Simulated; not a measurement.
An input:

```yaml
crystal:
  lattice:
    - [2.7254121585, 0.0, 0.0]
    - [-1.3627060792, 2.3602761651, 0.0]
    - [0.0, 0.0, 4.3923511923]
  atoms:
    - { symbol: Rh, position: [0.3333333333, 0.6666666667, 0.25] }
    - { symbol: Rh, position: [0.6666666667, 0.3333333333, 0.75] }
hamiltonian:
  xc: pbe
  pseudopotentials:
    kind: paw
    paw:
      Rh: "pseudopotentials/Rh.paw"
basis:
  ecutwfc: 420
  fft_grid_basis: typed
kpoints:
  mp_grid: { grid: [22, 22, 12], shift: [0, 0, 0] }
magnetization:
  spin_polarized: false
scf:
  occupations: { method: fermi_dirac, width: 0.1 }
output:
  stress: true
```

and its output:

```
Engine: dft, x86_64-unknown-linux-gnu
Pseudopotentials: kind: paw
Pseudopotential: Rh, paw, valence charge 17, recommended cutoff 420 eV (normal) 
Functional definition: PBE
  parameter kappa = 0.804
  parameter beta = 0.06672455060314922
  exchange = pbe_x(kappa = kappa, mu = beta*pi^2/3)
  correlation = pbe_c(beta = beta)
Crystal: 2 atoms, lattice volume = 28.255 Å³
Basis set: ecut = 420 eV, 549 PW (Γ)
Bands: 21, of which v1, the nominal top of the filled ones, is band 17 counted from 1 (16 counted from 0)
Symmetry: 24 space group operations
Space group: P63/mmc (ITA 194), of the structure as read, at distance tolerance 3.0e-5 Å
k-points: 364 of 5808
Non-local potential: Rh, projectors of the file, l = 0: 3, l = 1: 2, l = 2: 2, l = 3: 1
PAW form: soft (Blöchl's): semilocal exchange-correlation on the pseudo side does not see the compensation charge
PAW one-centre angular grid: Rh, 590 points (default); XC on 64 Gauss nodes
Initial density: superposition of atomic densities (neutral atoms: chi_scale 0, normalization atom), corrected by the library's trained network
Initial wavefunctions: pseudopotential atomic-orbital guess
Functional: x = pbe(κ = 0.804, μ = 0.2195149727645171), c = pbe(β = 0.06672455060314922)
SCF iter   1: F=—  HF=-12805.755259 eV  |F-HF|=—  |Δ(HF+E_count)|=         —  Δρ=6.83e-3  dr2=2.14e-3  ethr=1.77e-3  ⟨swp⟩=4.7  Hψ=29394  notcnv=0
SCF iter   2: F=—  HF=-12805.757804 eV  |F-HF|=—  |Δ(HF+E_count)|=   2.54e-3  Δρ=3.83e-3  dr2=7.36e-4  ethr=6.30e-6  ⟨swp⟩=2.0  Hψ=13756  notcnv=0
SCF iter   3: F=—  HF=-12805.758476 eV  |F-HF|=—  |Δ(HF+E_count)|=   6.72e-4  Δρ=5.57e-4  dr2=6.92e-5  ethr=2.16e-6  ⟨swp⟩=2.0  Hψ=10630  notcnv=0
SCF iter   4: F=—  HF=-12805.758456 eV  |F-HF|=—  |Δ(HF+E_count)|=   1.99e-5  Δρ=1.90e-4  dr2=2.81e-6  ethr=2.04e-7  ⟨swp⟩=2.1  Hψ=11083  notcnv=0
SCF iter   5: F=—  HF=-12805.758457 eV  |F-HF|=—  |Δ(HF+E_count)|=   3.97e-7  Δρ=5.00e-5  dr2=5.81e-7  ethr=8.26e-9  ⟨swp⟩=2.0  Hψ=11197  notcnv=0
SCF iter   6: F=-12805.758457 eV  HF=-12805.758457 eV  |F-HF|=5.72e-8  |Δ(HF+E_count)|=   1.36e-7  Δρ=1.82e-5  dr2=7.77e-8  ethr=2.94e-10  ⟨swp⟩=3.0  Hψ=28151  notcnv=0
SCF 1 converged in 6 iterations: F = -12805.758457 eV  dr2 = 7.77e-8
SCF converged after 6 iterations
Free energy (F): -12805.758457 eV
Harris-Foulkes:  -12805.758457 eV  (|F-HF|=5.72e-8)
Internal energy: -12805.643964 eV  (E = F + TS)
E sigma→0 (E₀):  -12805.701210 eV
Entropy (-TS):   -0.114493 eV (-57.246 meV/atom)
Fermi energy:    21.712823 eV
--- Per-component energies (eV) ---
  E_band       = -192.374641
  E_kinetic    = 1145.553615
  E_local      = -3194.774603  (includes V_loc(G=0)·N_el)
  E_nonlocal   = 709.368982
  E_hartree    = 1123.092181
  E_xc         = -443.369251
  E_vxc        = -556.554306  (∫ρ·V_xc dr)
  E_paw        = -7173.815463  (= ΣΔE_a)
  E_vpaw       = -542.172582  (= ΣTr[D̂ρ^β])
  E_aug_tail   = 0.001736  (compensation charges beyond the density's cutoff)
  E_ewald      = -4971.701161
  E_smearing   = -0.114493  (= −TS)
  E_closure    = 0.000000  (closes the sum)
  Σ components = -12805.758457   (vs F -12805.758457, Δ=0.00e0)
--- Stress (GPa, compression-positive) ---
       -0.077206       0.000000      -0.000000
       -0.000000      -0.077206      -0.000000
       -0.000000      -0.000000       0.018711
  P = ⅓ Tr σ = -0.0452 GPa (-0.452 kbar)
```

Timing: the PBE equation of state behind this (2 atoms in its input) needed 13 s (wall time) on one thread (processor not recorded). The program was a development build.
